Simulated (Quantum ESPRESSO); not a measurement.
# KF (Carobbiite): zone-centre phonons, part 3 of 4

Aim: the zone-centre modes of KF (Carobbiite).

Quantum ESPRESSO 7.5; DFT LDA, scalar-relativistic, plane waves, JTH PAW pseudopotentials.

So far. Step 6 (Modes with the sum rule): The rule moves no optical mode by more than 0.1 cm⁻¹. Step 7 (The LO-TO splitting (1 0 0)): The field moves one mode, from 212 to 338 cm⁻¹; the others stay.

## (9) Zone-centre response, volume × 0.94

It starts from a fresh copy of the ground state of step 8.

Input file ph.in:

```
phonons
&inputph
   prefix = 'x'
   outdir = './tmp'
   fildyn = 's.dyn'
   tr2_ph = 1.0d-18
   epsil = .true.
/
0.000000000000 0.000000000000 0.000000000000
```

Launch:

```console
$ OMP_NUM_THREADS=1 mpirun -n 4 ph.x -nk 4 -in ph.in > ph.out
```

The program printed:

```text
[banners, grids, parts of the stress and lines that vanish by symmetry left out]
[banner, memory and clock lines left out]
Program PHONON v.7.5

     ./tmp/x.save/

     file K.upf: wavefunction(s)  3S 4S 3P 4P 0D renormalized
     file F.upf: wavefunction(s)  0S 2P 0P renormalized

     IMPORTANT: XC functional enforced from input :
     Exchange-correlation= PW
                           (   1   4   0   0   0   0   0)
     Any further DFT definition will be discarded
     Please, verify this is what you really want

     G-vector sticks info

     Reading collected, re-writing distributed wavefunctions in ./tmp/

     Number and degeneracy of irreps per q-point
       N         xq(1)         xq(2)         xq(3)   N irreps
       1   0.000000000   0.000000000   0.000000000       2
        3   3

     Calculation of q =    0.0000000   0.0000000   0.0000000

     phonons

     bravais-lattice index     =            2
     lattice parameter (alat)  =       9.5796  a.u.
     unit-cell volume          =     219.7755 (a.u.)^3
     number of atoms/cell      =            2
     number of atomic types    =            2
     kinetic-energy cut-off    =      60.0000  Ry
     charge density cut-off    =     480.0000  Ry
     convergence threshold     =      1.0E-18
     beta                      =       0.7000
     number of iterations used =            4
     Exchange-correlation= PW
                           (   1   4   0   0   0   0   0)

     celldm(1)=    9.57958  celldm(2)=    0.00000  celldm(3)=    0.00000
     celldm(4)=    0.00000  celldm(5)=    0.00000  celldm(6)=    0.00000

     crystal axes: (cart. coord. in units of alat)
               a(1) = ( -0.5000  0.0000  0.5000 )
               a(2) = (  0.0000  0.5000  0.5000 )
               a(3) = ( -0.5000  0.5000  0.0000 )

     reciprocal axes: (cart. coord. in units 2 pi/alat)
               b(1) = ( -1.0000 -1.0000  1.0000 )
               b(2) = (  1.0000  1.0000  1.0000 )
               b(3) = ( -1.0000  1.0000 -1.0000 )

     Atoms inside the unit cell:

     Cartesian axes

     site n.  atom      mass           positions (alat units)
        1  K      39.0983   tau(    1) = (    0.00000    0.00000    0.00000  )
        2  F      18.9984   tau(    2) = (   -0.50000    0.50000    0.50000  )

     Computing dynamical matrix for
                    q = (   0.0000000   0.0000000   0.0000000 )

     49 Sym.Ops. (with q -> -q+G )

     G cutoff = 1115.7693  (  39189 G-vectors)     FFT grid: ( 48, 48, 48)
     G cutoff =  557.8846  (  13803 G-vectors)  smooth grid: ( 36, 36, 36)
     number of k points=    29
                       cart. coord. in units 2pi/alat
        k(    1) = (   0.0000000   0.0000000   0.0000000), wk =   0.0039062
        k(    2) = (  -0.1250000   0.1250000  -0.1250000), wk =   0.0312500
        k(    3) = (  -0.2500000   0.2500000  -0.2500000), wk =   0.0312500
        [... further k-points left out ...]

     PseudoPot. # 1 for K  read from file:
     ./pseudo/K.upf
     Pseudo is Projector augmented-wave + core cor, Zval =  9.0
     Shape of augmentation charge: SINC**2
     Using radial grid of 1013 points,  5 beta functions with:
                l(1) =   0
                l(2) =   0
                l(3) =   1
                l(4) =   1
                l(5) =   2
     Q(r) pseudized with 0 coefficients

     PseudoPot. # 2 for F  read from file:
     ./pseudo/F.upf
     Pseudo is Projector augmented-wave + core cor, Zval =  7.0
     Shape of augmentation charge: SINC**2
     Using radial grid of  953 points,  4 beta functions with:
                l(1) =   0
                l(2) =   0
                l(3) =   1
                l(4) =   1
     Q(r) pseudized with 0 coefficients

     Mode symmetry, O_h (m-3m)  point group:

     Electric field:
     Dielectric constant
     Born effective charges as d Force / d E

     Atomic displacements:
     There are    2 irreducible representations

     Representation     1      3 modes -  To be done

     Representation     2      3 modes -  To be done

     Alpha used in Ewald sum =   2.8000

     Electric Fields Calculation

      iter #   1   av.it.:   6.0
      thresh= 1.000E-02 alpha_mix =  0.700 |ddv_scf|^2 =  1.055E-08

      iter #   2   av.it.:  12.7
      thresh= 1.027E-05 alpha_mix =  0.700 |ddv_scf|^2 =  1.385E-09

      iter #   3   av.it.:  12.2
      thresh= 3.722E-06 alpha_mix =  0.700 |ddv_scf|^2 =  8.276E-12

      iter #   4   av.it.:  12.2
      thresh= 2.877E-07 alpha_mix =  0.700 |ddv_scf|^2 =  3.504E-13

      iter #   5   av.it.:  11.8
      thresh= 5.919E-08 alpha_mix =  0.700 |ddv_scf|^2 =  2.225E-15

      iter #   6   av.it.:  12.9
      thresh= 4.717E-09 alpha_mix =  0.700 |ddv_scf|^2 =  3.112E-18

      iter #   7   av.it.:  12.6
      thresh= 1.764E-10 alpha_mix =  0.700 |ddv_scf|^2 =  1.643E-19

     End of electric fields calculation

          Dielectric constant in cartesian axis

          (       2.134938156      -0.000000000      -0.000000000 )
          (      -0.000000000       2.134938156       0.000000000 )
          (      -0.000000000      -0.000000000       2.134938156 )

          Effective charges (d Force / dE) in cartesian axis without acoustic sum rule applied (asr)

           atom    1  K     Mean Z*:        1.15829
      Ex  (        1.15829        0.00000        0.00000 )
      Ey  (        0.00000        1.15829       -0.00000 )
      Ez  (        0.00000       -0.00000        1.15829 )
           atom    2  F     Mean Z*:       -1.15366
      Ex  (       -1.15366       -0.00000       -0.00000 )
      Ey  (        0.00000       -1.15366        0.00000 )
      Ez  (       -0.00000        0.00000       -1.15366 )

          Effective charges Sum: Mean:        0.00462
              0.00462        0.00000        0.00000
              0.00000        0.00462       -0.00000
              0.00000        0.00000        0.00462

          Effective charges (d Force / dE) in cartesian axis with asr applied:
           atom    1  K     Mean Z*:        1.15598
      E*x (        1.15598        0.00000        0.00000 )
      E*y (        0.00000        1.15598       -0.00000 )
      E*z (        0.00000       -0.00000        1.15598 )
           atom    2  F     Mean Z*:       -1.15598
      E*x (       -1.15598       -0.00000       -0.00000 )
      E*y (       -0.00000       -1.15598        0.00000 )
      E*z (       -0.00000        0.00000       -1.15598 )

     Representation #   1 modes #   1   2   3

     Self-consistent Calculation

      iter #   1   av.it.:   6.8
      thresh= 1.000E-02 alpha_mix =  0.700 |ddv_scf|^2 =  5.764E-07

      iter #   2   av.it.:  12.8
      thresh= 7.592E-05 alpha_mix =  0.700 |ddv_scf|^2 =  3.412E-09

      iter #   3   av.it.:  13.1
      thresh= 5.841E-06 alpha_mix =  0.700 |ddv_scf|^2 =  3.367E-10

      iter #   4   av.it.:  12.8
      thresh= 1.835E-06 alpha_mix =  0.700 |ddv_scf|^2 =  8.114E-13

      iter #   5   av.it.:  12.9
      thresh= 9.008E-08 alpha_mix =  0.700 |ddv_scf|^2 =  3.314E-15

      iter #   6   av.it.:  12.6
      thresh= 5.757E-09 alpha_mix =  0.700 |ddv_scf|^2 =  1.884E-17

      iter #   7   av.it.:  13.0
      thresh= 4.341E-10 alpha_mix =  0.700 |ddv_scf|^2 =  4.207E-19

     End of self-consistent calculation

     Convergence has been achieved

     Representation #   2 modes #   4   5   6

     Self-consistent Calculation

      iter #   1   av.it.:   6.8
      thresh= 1.000E-02 alpha_mix =  0.700 |ddv_scf|^2 =  5.677E-07

      iter #   2   av.it.:  13.0
      thresh= 7.535E-05 alpha_mix =  0.700 |ddv_scf|^2 =  5.787E-08

      iter #   3   av.it.:  12.7
      thresh= 2.406E-05 alpha_mix =  0.700 |ddv_scf|^2 =  1.281E-10

      iter #   4   av.it.:  12.9
      thresh= 1.132E-06 alpha_mix =  0.700 |ddv_scf|^2 =  1.044E-12

      iter #   5   av.it.:  11.0
      thresh= 1.022E-07 alpha_mix =  0.700 |ddv_scf|^2 =  1.369E-13

      iter #   6   av.it.:  12.7
      thresh= 3.700E-08 alpha_mix =  0.700 |ddv_scf|^2 =  3.428E-17

      iter #   7   av.it.:  12.9
      thresh= 5.855E-10 alpha_mix =  0.700 |ddv_scf|^2 =  3.811E-18

      iter #   8   av.it.:  13.2
      thresh= 1.952E-10 alpha_mix =  0.700 |ddv_scf|^2 =  1.176E-20

     End of self-consistent calculation

     Convergence has been achieved

     Number of q in the star =    1
     List of q in the star:
          1   0.000000000   0.000000000   0.000000000

          Dielectric constant in cartesian axis

          (       2.134938156      -0.000000000      -0.000000000 )
          (      -0.000000000       2.134938156       0.000000000 )
          (      -0.000000000      -0.000000000       2.134938156 )

          Effective charges (d Force / dE) in cartesian axis without acoustic sum rule applied (asr)

           atom    1  K     Mean Z*:        1.15829
      Ex  (        1.15829        0.00000        0.00000 )
      Ey  (        0.00000        1.15829       -0.00000 )
      Ez  (        0.00000       -0.00000        1.15829 )
           atom    2  F     Mean Z*:       -1.15366
      Ex  (       -1.15366       -0.00000       -0.00000 )
      Ey  (        0.00000       -1.15366        0.00000 )
      Ez  (       -0.00000        0.00000       -1.15366 )

          Effective charges Sum: Mean:        0.00462
              0.00462        0.00000        0.00000
              0.00000        0.00462       -0.00000
              0.00000        0.00000        0.00462

          Effective charges (d Force / dE) in cartesian axis with asr applied:
           atom    1  K     Mean Z*:        1.15598
      E*x (        1.15598        0.00000        0.00000 )
      E*y (        0.00000        1.15598       -0.00000 )
      E*z (        0.00000       -0.00000        1.15598 )
           atom    2  F     Mean Z*:       -1.15598
      E*x (       -1.15598       -0.00000       -0.00000 )
      E*y (       -0.00000       -1.15598        0.00000 )
      E*z (       -0.00000        0.00000       -1.15598 )

     Diagonalizing the dynamical matrix

     q = (    0.000000000   0.000000000   0.000000000 )

 **************************************************************************
     freq (    1) =       0.056480 [THz] =       1.883959 [cm-1]
     freq (    2) =       0.056480 [THz] =       1.883959 [cm-1]
     freq (    3) =       0.056480 [THz] =       1.883959 [cm-1]
     freq (    4) =       7.334970 [THz] =     244.668267 [cm-1]
     freq (    5) =       7.334970 [THz] =     244.668267 [cm-1]
     freq (    6) =       7.334970 [THz] =     244.668267 [cm-1]
 **************************************************************************

     Mode symmetry, O_h (m-3m)  point group:

     freq (   1-   3) =          1.9  [cm-1]   --> T_1u G_15  G_4- I
     freq (   4-   6) =        244.7  [cm-1]   --> T_1u G_15  G_4- I
```

Wall time 61 s (4 MPI ranks of Arm Neoverse V2, shared host).

Read from the output:

```
miss of the charge sum rule                                       : 0.004630 e
largest acoustic frequency at the zone centre before the sum rule : 1.88 cm⁻¹
highest optical zone-centre mode (no LO-TO term)                  : 244.7 cm⁻¹
lowest optical zone-centre mode                                   : 244.7 cm⁻¹
mean high-frequency dielectric constant                           : 2.135
largest Born charge in size (third of the trace)                  : 1.158 e
```

Born charge (rows field, columns displacement), before the sum rule (e), principal values of the symmetric part by kind of site:

```csv
atom,atoms with these values,low,middle,high,mean
K1,1,1.16,1.16,1.16,1.16
F2,1,-1.15,-1.15,-1.15,-1.15
```

In full for K1:

```
1.16 0.00 0.00
0.00 1.16 0.00
0.00 0.00 1.16
```

High-frequency dielectric tensor:

```
2.13 0.00 0.00
0.00 2.13 0.00
0.00 0.00 2.13
```

The highest optical mode without the LO-TO term lies at 244.7 cm⁻¹.

## (10) Self-consistent run for the response, volume × 0.97

Input file scf.in:

```
&control
   calculation = 'scf'
   prefix = 'x'
   outdir = './tmp'
   pseudo_dir = './pseudo'
   tprnfor = .true.
   tstress = .true.
/
&system
   ibrav = 2
   celldm(1) = 9.68042473
   nat = 2
   ntyp = 2
   ecutwfc = 60.0
   ecutrho = 480.0
   occupations = 'fixed'
   nbnd = 10
/
&electrons
   conv_thr = 1.0d-12
   mixing_beta = 0.7
   electron_maxstep = 100
/
ATOMIC_SPECIES
 K      39.0983  K.upf
 F      18.9984  F.upf
ATOMIC_POSITIONS crystal
 K      0.000000000   0.000000000   0.000000000
 F      0.500000000   0.500000000   0.500000000
K_POINTS automatic
 8 8 8 0 0 0
```

Launch:

```console
$ OMP_NUM_THREADS=1 mpirun -n 4 pw.x -nk 4 -in scf.in > scf.out
```

The program printed:

```text
[banners, grids, parts of the stress and lines that vanish by symmetry left out]
[banner, memory and clock lines left out]
Program PWSCF v.7.5

[...]
kinetic-energy cutoff     =      60.0000  Ry
     charge density cutoff     =     480.0000  Ry
     scf convergence threshold =      1.0E-12
[...]
Exchange-correlation= SLA PW NOGX NOGC
                           (   1   4   0   0   0   0   0)
[...]
48 Sym. Ops., with inversion, found
[...]
number of k points=    29
[...]
End of self-consistent calculation
[...]
highest occupied, lowest unoccupied level (ev):     2.0143    8.5032
!    total energy              =    -168.38351040 Ry
[...]
convergence has been achieved in  23 iterations
[...]
atom    1 type  1   force =    -0.00000000   -0.00000000    0.00000000
     atom    2 type  2   force =     0.00000000    0.00000000    0.00000000
     Total force =     0.000000     Total SCF correction =     0.000000
[...]
total   stress  (Ry/bohr**3)                   (kbar)     P=       10.10
[...]
XML data file, charge density, pseudopotentials, collected wavefunctions
```

It took 7.3 s on 4 MPI ranks.

Read from the output:

| Property | Result |
| --- | --- |
| volume per atom | 16.80 Å³ |
| pressure | 1.01 GPa |
| gap on the k-mesh | 6.489 eV |

## (11) Zone-centre response, volume × 0.97

It starts from a fresh copy of the ground state of step 10.

ph.in is that of step 9.

Launch:

```console
$ OMP_NUM_THREADS=1 mpirun -n 4 ph.x -nk 4 -in ph.in > ph.out
```

The program printed:

```text
[banners, grids, parts of the stress and lines that vanish by symmetry left out]
[banner, memory and clock lines left out]
Program PHONON v.7.5

[...]
Exchange-correlation= PW
                           (   1   4   0   0   0   0   0)
[...]
kinetic-energy cut-off    =      60.0000  Ry
     charge density cut-off    =     480.0000  Ry
     convergence threshold     =      1.0E-18
[...]
Exchange-correlation= PW
                           (   1   4   0   0   0   0   0)
[...]
q = (   0.0000000   0.0000000   0.0000000 )
     49 Sym.Ops. (with q -> -q+G )
     G cutoff = 1139.3845  (  40341 G-vectors)     FFT grid: ( 48, 48, 48)
     G cutoff =  569.6923  (  14211 G-vectors)  smooth grid: ( 36, 36, 36)
     number of k points=    29
[...]
Mode symmetry, O_h (m-3m)  point group:
[...]
Dielectric constant
[...]
End of electric fields calculation
          Dielectric constant in cartesian axis
[...]
Ey  (       -0.00000        1.15259       -0.00000 )
      Ez  (        0.00000       -0.00000        1.15259 )
           atom    2  F     Mean Z*:       -1.14795
      Ex  (       -1.14795        0.00000        0.00000 )
      Ey  (        0.00000       -1.14795       -0.00000 )
      Ez  (        0.00000       -0.00000       -1.14795 )
          Effective charges Sum: Mean:        0.00464
[...]
Effective charges (d Force / dE) in cartesian axis with asr applied:
           atom    1  K     Mean Z*:        1.15027
[...]
atom    2  F     Mean Z*:       -1.15027
[...]
q = (    0.000000000   0.000000000   0.000000000 )
[...]
freq (    1) =       0.052441 [THz] =       1.749232 [cm-1]
     freq (    2) =       0.052441 [THz] =       1.749232 [cm-1]
     freq (    3) =       0.052441 [THz] =       1.749232 [cm-1]
     freq (    4) =       6.829622 [THz] =     227.811671 [cm-1]
     freq (    5) =       6.829622 [THz] =     227.811671 [cm-1]
     freq (    6) =       6.829622 [THz] =     227.811671 [cm-1]
[...]
Mode symmetry, O_h (m-3m)  point group:
     freq (   1-   3) =          1.7  [cm-1]   --> T_1u G_15  G_4- I
     freq (   4-   6) =        227.8  [cm-1]   --> T_1u G_15  G_4- I
```

It took 62 s on 4 MPI ranks.

This step gave:

* miss of the charge sum rule: 0.004640 e
* largest acoustic frequency at the zone centre before the sum rule: 1.75 cm⁻¹
* highest optical zone-centre mode (no LO-TO term): 227.8 cm⁻¹
* lowest optical zone-centre mode: 227.8 cm⁻¹
* mean high-frequency dielectric constant: 2.111
* largest Born charge in size (third of the trace): 1.153 e

Born charge (rows field, columns displacement), before the sum rule (e), principal values of the symmetric part by kind of site:

```csv
atom,atoms with these values,low,middle,high,mean
K1,1,1.15,1.15,1.15,1.15
F2,1,-1.15,-1.15,-1.15,-1.15
```

In full for K1:

```
1.15 0.00 0.00
0.00 1.15 0.00
0.00 0.00 1.15
```

The highest optical mode without the LO-TO term lies at 227.8 cm⁻¹, -16.9 from the run before.

## (12) Self-consistent run for the response, volume × 1.03

Changes to scf.in since step 10:

```diff
@@ -10,3 +10,3 @@
    ibrav = 2
-   celldm(1) = 9.68042473
+   celldm(1) = 9.87604157
    nat = 2
```

Launch:

```console
$ OMP_NUM_THREADS=1 mpirun -n 4 pw.x -nk 4 -in scf.in > scf.out
```

The program printed:

```text
[banners, grids, parts of the stress and lines that vanish by symmetry left out]
[banner, memory and clock lines left out]
Program PWSCF v.7.5

[...]
kinetic-energy cutoff     =      60.0000  Ry
     charge density cutoff     =     480.0000  Ry
     scf convergence threshold =      1.0E-12
[...]
Exchange-correlation= SLA PW NOGX NOGC
                           (   1   4   0   0   0   0   0)
[...]
48 Sym. Ops., with inversion, found
[...]
number of k points=    29
[...]
End of self-consistent calculation
[...]
highest occupied, lowest unoccupied level (ev):     1.5377    7.6844
!    total energy              =    -168.38357715 Ry
[...]
convergence has been achieved in  17 iterations
[...]
atom    1 type  1   force =     0.00000000    0.00000000    0.00000000
     atom    2 type  2   force =    -0.00000000   -0.00000000    0.00000000
     Total force =     0.000000     Total SCF correction =     0.000000
[...]
total   stress  (Ry/bohr**3)                   (kbar)     P=      -15.98
[...]
XML data file, charge density, pseudopotentials, collected wavefunctions
```

Run time: 6.1 s. Hardware: 4 MPI ranks.

Read from the output:

| Item | Value |
| --- | --- |
| volume per atom | 17.84 Å³ |
| pressure | -1.598 GPa |
| gap on the k-mesh | 6.147 eV |

## (13) Zone-centre response, volume × 1.03

It starts from a fresh copy of the ground state of step 12.

ph.in is that of step 11.

Launch:

```console
$ OMP_NUM_THREADS=1 mpirun -n 4 ph.x -nk 4 -in ph.in > ph.out
```

The program printed:

```text
[banners, grids, parts of the stress and lines that vanish by symmetry left out]
[banner, memory and clock lines left out]
Program PHONON v.7.5

[...]
Exchange-correlation= PW
                           (   1   4   0   0   0   0   0)
[...]
kinetic-energy cut-off    =      60.0000  Ry
     charge density cut-off    =     480.0000  Ry
     convergence threshold     =      1.0E-18
[...]
Exchange-correlation= PW
                           (   1   4   0   0   0   0   0)
[...]
q = (   0.0000000   0.0000000   0.0000000 )
     49 Sym.Ops. (with q -> -q+G )
     G cutoff = 1185.8980  (  42735 G-vectors)     FFT grid: ( 50, 50, 50)
     G cutoff =  592.9490  (  15089 G-vectors)  smooth grid: ( 36, 36, 36)
     number of k points=    29
[...]
Mode symmetry, O_h (m-3m)  point group:
[...]
Dielectric constant
[...]
End of electric fields calculation
          Dielectric constant in cartesian axis
[...]
Ey  (       -0.00000        1.14327       -0.00000 )
      Ez  (        0.00000       -0.00000        1.14327 )
           atom    2  F     Mean Z*:       -1.13864
      Ex  (       -1.13864        0.00000        0.00000 )
      Ey  (        0.00000       -1.13864       -0.00000 )
      Ez  (        0.00000       -0.00000       -1.13864 )
          Effective charges Sum: Mean:        0.00464
[...]
Effective charges (d Force / dE) in cartesian axis with asr applied:
           atom    1  K     Mean Z*:        1.14095
[...]
atom    2  F     Mean Z*:       -1.14095
[...]
q = (    0.000000000   0.000000000   0.000000000 )
[...]
freq (    1) =       0.046502 [THz] =       1.551139 [cm-1]
     freq (    2) =       0.046502 [THz] =       1.551139 [cm-1]
     freq (    3) =       0.046502 [THz] =       1.551139 [cm-1]
     freq (    4) =       5.886635 [THz] =     196.357019 [cm-1]
     freq (    5) =       5.886635 [THz] =     196.357019 [cm-1]
     freq (    6) =       5.886635 [THz] =     196.357019 [cm-1]
[...]
Mode symmetry, O_h (m-3m)  point group:
     freq (   1-   3) =          1.6  [cm-1]   --> T_1u G_15  G_4- I
     freq (   4-   6) =        196.4  [cm-1]   --> T_1u G_15  G_4- I
```

Run time: 64 s. Hardware: 4 MPI ranks; 4.3 min of CPU time.

Read from the output:

```
miss of the charge sum rule                                       : 0.004630 e
largest acoustic frequency at the zone centre before the sum rule : 1.55 cm⁻¹
highest optical zone-centre mode (no LO-TO term)                  : 196.4 cm⁻¹
lowest optical zone-centre mode                                   : 196.4 cm⁻¹
mean high-frequency dielectric constant                           : 2.067
largest Born charge in size (third of the trace)                  : 1.143 e
```

Born charge (rows field, columns displacement), before the sum rule (e), principal values of the symmetric part by kind of site:

```csv
atom,atoms with these values,low,middle,high,mean
K1,1,1.14,1.14,1.14,1.14
F2,1,-1.14,-1.14,-1.14,-1.14
```

In full for F2:

```
-1.14  0.00  0.00
 0.00 -1.14  0.00
 0.00  0.00 -1.14
```

The highest optical mode without the LO-TO term lies at 196.4 cm⁻¹, -31.4 from the run before.

(Continued in part 4 of 4.)

[Host names and launcher messages were left out of these logs when they were recorded.]

[Logs are printed without paths, hosts, clocks, repeated set-up lines and the standing remarks that a program may print on its own settings, such as how far it seeks lower states.]

[Hosts, paths, dates, database ids (printed as entryN), source tags and the programs' standing remarks are cut or masked in the printed files.]
